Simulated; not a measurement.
# Wurtzite alloy of CdS and CdSe (24 of 48 S sites exchanged), 96 atoms

PAW, plane waves. PBEsol relaxation of cell lengths and atoms (angles held) at the single k point (¼, ¼, ¼) without its symmetry partners; single points on the relaxed atoms at the single k point (¼, ¼, ¼) without its symmetry partners, onto which points of the small cell's zone fold. Arrangement: clustered. No spin–orbit coupling unless named.

Relaxed structure:

```yaml
crystal:
  lattice:
    - [12.62690, 0.00000, 0.00000]
    - [0.00000, 14.60115, 0.00000]
    - [0.00000, 0.00000, 13.72345]
  atoms:
    - { symbol: Cd, position: [0.16652, 0.08058, 0.25748] }
    - { symbol: Cd, position: [0.17283, 0.07753, 0.74191] }
    - { symbol: Cd, position: [0.99835, 0.33374, 0.24655] }
    - { symbol: Cd, position: [0.00007, 0.33425, 0.74453] }
    - { symbol: Cd, position: [0.50028, 0.07465, 0.25722] }
    - { symbol: Cd, position: [0.49362, 0.07727, 0.75116] }
    - { symbol: Cd, position: [0.33381, 0.33360, 0.25567] }
    - { symbol: Cd, position: [0.33348, 0.32611, 0.74475] }
    - { symbol: Cd, position: [0.16152, 0.59001, 0.25599] }
    - { symbol: Cd, position: [0.16734, 0.59119, 0.74419] }
    - { symbol: Cd, position: [0.99536, 0.83089, 0.25735] }
    - { symbol: Cd, position: [0.00139, 0.83291, 0.75148] }
    - { symbol: Cd, position: [0.83312, 0.07172, 0.24579] }
    - { symbol: Cd, position: [0.83335, 0.07275, 0.74506] }
    - { symbol: Cd, position: [0.66726, 0.32996, 0.24662] }
    - { symbol: Cd, position: [0.66605, 0.33374, 0.74480] }
    - { symbol: Cd, position: [0.50576, 0.58881, 0.25615] }
    - { symbol: Cd, position: [0.49938, 0.59153, 0.74362] }
    - { symbol: Cd, position: [0.33918, 0.83745, 0.25850] }
    - { symbol: Cd, position: [0.33338, 0.83356, 0.74957] }
    - { symbol: Cd, position: [0.83176, 0.59218, 0.25422] }
    - { symbol: Cd, position: [0.83256, 0.59459, 0.74608] }
    - { symbol: Cd, position: [0.66523, 0.83459, 0.25484] }
    - { symbol: Cd, position: [0.66477, 0.83344, 0.75427] }
    - { symbol: Cd, position: [0.00399, 0.16245, 0.49466] }
    - { symbol: Cd, position: [0.00111, 0.16350, 0.99639] }
    - { symbol: Cd, position: [0.33421, 0.16525, 0.49863] }
    - { symbol: Cd, position: [0.33844, 0.16038, 0.00115] }
    - { symbol: Cd, position: [0.17255, 0.42128, 0.49267] }
    - { symbol: Cd, position: [0.16872, 0.41894, 0.99836] }
    - { symbol: Cd, position: [0.00075, 0.66746, 0.50109] }
    - { symbol: Cd, position: [0.00040, 0.67260, 0.00743] }
    - { symbol: Cd, position: [0.66158, 0.16122, 0.49664] }
    - { symbol: Cd, position: [0.66016, 0.15959, 0.99436] }
    - { symbol: Cd, position: [0.49440, 0.42106, 0.49256] }
    - { symbol: Cd, position: [0.49886, 0.41973, 0.99825] }
    - { symbol: Cd, position: [0.33339, 0.67037, 0.49902] }
    - { symbol: Cd, position: [0.33392, 0.67506, 0.99992] }
    - { symbol: Cd, position: [0.16651, 0.91441, 0.50158] }
    - { symbol: Cd, position: [0.16673, 0.90985, 0.99779] }
    - { symbol: Cd, position: [0.83252, 0.42474, 0.49391] }
    - { symbol: Cd, position: [0.83173, 0.42018, 0.99683] }
    - { symbol: Cd, position: [0.66524, 0.66884, 0.50070] }
    - { symbol: Cd, position: [0.66506, 0.67480, 0.00786] }
    - { symbol: Cd, position: [0.50065, 0.91492, 0.50540] }
    - { symbol: Cd, position: [0.49907, 0.91513, 0.00293] }
    - { symbol: Cd, position: [0.83240, 0.90648, 0.50485] }
    - { symbol: Cd, position: [0.83380, 0.90770, 0.00327] }
    - { symbol: Se, position: [0.99948, 0.16352, 0.18777] }
    - { symbol: Se, position: [0.00097, 0.16307, 0.68571] }
    - { symbol: Se, position: [0.33526, 0.16433, 0.19214] }
    - { symbol: Se, position: [0.16781, 0.42129, 0.18965] }
    - { symbol: Se, position: [0.16944, 0.42027, 0.68407] }
    - { symbol: Se, position: [0.66516, 0.16034, 0.18609] }
    - { symbol: Se, position: [0.66390, 0.16193, 0.68790] }
    - { symbol: Se, position: [0.50004, 0.42063, 0.18956] }
    - { symbol: Se, position: [0.49742, 0.42054, 0.68392] }
    - { symbol: Se, position: [0.33425, 0.66988, 0.19142] }
    - { symbol: Se, position: [0.16561, 0.91283, 0.19009] }
    - { symbol: Se, position: [0.83165, 0.42344, 0.18788] }
    - { symbol: Se, position: [0.83279, 0.42391, 0.68520] }
    - { symbol: Se, position: [0.16967, 0.07840, 0.93343] }
    - { symbol: Se, position: [0.00122, 0.33415, 0.43721] }
    - { symbol: Se, position: [0.99990, 0.33329, 0.93581] }
    - { symbol: Se, position: [0.33412, 0.32889, 0.93584] }
    - { symbol: Se, position: [0.16633, 0.58860, 0.93610] }
    - { symbol: Se, position: [0.83281, 0.07525, 0.43740] }
    - { symbol: Se, position: [0.83230, 0.07587, 0.93660] }
    - { symbol: Se, position: [0.66478, 0.33251, 0.43737] }
    - { symbol: Se, position: [0.66515, 0.33047, 0.93604] }
    - { symbol: Se, position: [0.50101, 0.58880, 0.93547] }
    - { symbol: Se, position: [0.83189, 0.59076, 0.93786] }
    - { symbol: S, position: [0.33512, 0.16253, 0.68381] }
    - { symbol: S, position: [0.99783, 0.66918, 0.19209] }
    - { symbol: S, position: [0.00064, 0.67063, 0.68573] }
    - { symbol: S, position: [0.33319, 0.67137, 0.68443] }
    - { symbol: S, position: [0.16696, 0.91213, 0.68712] }
    - { symbol: S, position: [0.66709, 0.67162, 0.19245] }
    - { symbol: S, position: [0.66556, 0.67214, 0.68556] }
    - { symbol: S, position: [0.50204, 0.91407, 0.18891] }
    - { symbol: S, position: [0.49988, 0.91359, 0.69029] }
    - { symbol: S, position: [0.83214, 0.90789, 0.18846] }
    - { symbol: S, position: [0.83277, 0.90811, 0.68957] }
    - { symbol: S, position: [0.17014, 0.07937, 0.44171] }
    - { symbol: S, position: [0.49663, 0.07799, 0.44108] }
    - { symbol: S, position: [0.49753, 0.07655, 0.93592] }
    - { symbol: S, position: [0.33329, 0.33082, 0.43954] }
    - { symbol: S, position: [0.16745, 0.58793, 0.44051] }
    - { symbol: S, position: [0.00085, 0.83213, 0.44177] }
    - { symbol: S, position: [0.99991, 0.83266, 0.93717] }
    - { symbol: S, position: [0.49920, 0.58772, 0.44064] }
    - { symbol: S, position: [0.33461, 0.83575, 0.44279] }
    - { symbol: S, position: [0.33520, 0.83643, 0.93528] }
    - { symbol: S, position: [0.83259, 0.59049, 0.43918] }
    - { symbol: S, position: [0.66395, 0.83315, 0.44005] }
    - { symbol: S, position: [0.66438, 0.83559, 0.93978] }
```

(1) What are the mean bond lengths by pair (pairs within 1.2 times the sum of covalent radii, less contacts 15 % beyond the pair's median; cation–cation pairs of compounds aside; long ionic contacts are cut short by that bound)?

(2) What gap lies between the top filled and the lowest empty level in the single points?

Results:

(1) Cd–S 2.536 ± 0.008 Å (standard deviation, 96 bonds); Cd–Se 2.621 ± 0.007 Å (standard deviation, 96 bonds).

(2) r²SCAN 2.21 eV (10 s on NVIDIA GB200). Away from Γ this isn't the crystal's band gap.
